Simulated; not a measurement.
What does the program print for the nuclei with this input?

The cell is a structure deposited in the COD (the cell was measured well above room temperature), ions relaxed with PBE at fixed cell.

```yaml
crystal:
  lattice:
    - [-3.39755, 3.39755, 2.9809]
    - [3.39755, -3.39755, 2.9809]
    - [3.39755, 3.39755, -2.9809]
  atoms:
    - { symbol: Lu, position: [0.75, 0.25, 0.5] }
    - { symbol: Lu, position: [0.0, 0.0, 0.0] }
    - { symbol: P, position: [0.5, 0.5, 0.0] }
    - { symbol: P, position: [0.25, 0.75, 0.5] }
    - { symbol: O, position: [0.5146470406, 0.337093591, 0.1775534496] }
    - { symbol: O, position: [0.087093591, 0.4095401413, 0.3224465504] }
    - { symbol: O, position: [0.1595401413, 0.337093591, 0.8224465504] }
    - { symbol: O, position: [0.087093591, 0.7646470406, 0.6775534496] }
    - { symbol: O, position: [0.2353529594, 0.912906409, 0.3224465504] }
    - { symbol: O, position: [0.662906409, 0.4853529594, 0.8224465504] }
    - { symbol: O, position: [0.5904598587, 0.912906409, 0.6775534496] }
    - { symbol: O, position: [0.662906409, 0.8404598587, 0.1775534496] }
kpoints:
  mp_grid: { grid: [5, 5, 5] }
scf:
  occupations: { method: fermi_dirac, width: 0.02 }
hamiltonian:
  xc: r2scan
  pseudopotentials: { kind: paw, frozen_core: stored }
output:
  forces: true
  stress: true
  populations: true
  efg: { quadrupole_moments_barn: { Lu: 3.49, O: -0.02558 } }
  write_density: true
  write_potential: true
  elf: true
  volumetric_format: npy
```

```sh
dft run input.yaml --threads 1 --pin off --max-ram 3072MiB --backend cpu --events-out ev --progress --plain --runs-dir out
```

Of the output, the block on the nuclei alone is shown; the set-up, the SCF iterations, energies, forces and stress are cut. One atom of each set with nearly equal values is shown.

```
--- PAW observables at the nuclei: V_zz in 10²¹ V/m², potentials from the cell's mean, atoms counted from 1 ---
  atom   1  Lu V_zz =    -2.413512   η = 0.0000   by run symmetry: allowed   C_q = -203.6710 MHz
            electrostatic potential = -13867.613325 V   contact ρ = none
  atom   3  P  V_zz =    -0.981834   η = 0.0000   by run symmetry: allowed
            electrostatic potential = -1492.718383 V   contact ρ = none
  atom   5  O  V_zz =    +9.710003   η = 0.1821   by run symmetry: allowed   C_q = -6.0058 MHz
            electrostatic potential = -625.159318 V   contact ρ = none
```

The run took 15 s of wall time (15 s of CPU time) and 0.94 GiB at its peak, on 1 thread of Intel Xeon 6975P-C (Granite Rapids) (x86_64; 16 cores open to the job, memory cap 3.0 GiB, no GPU), a shared host with a load of 0.1 a core.

The largest force is 0.5 eV/Å, so the atoms aren't at the calculated equilibrium and relaxing them would move these values. Without spin–orbit coupling the gradients at and beside Lu can be off by some per cent, at some sites by more.
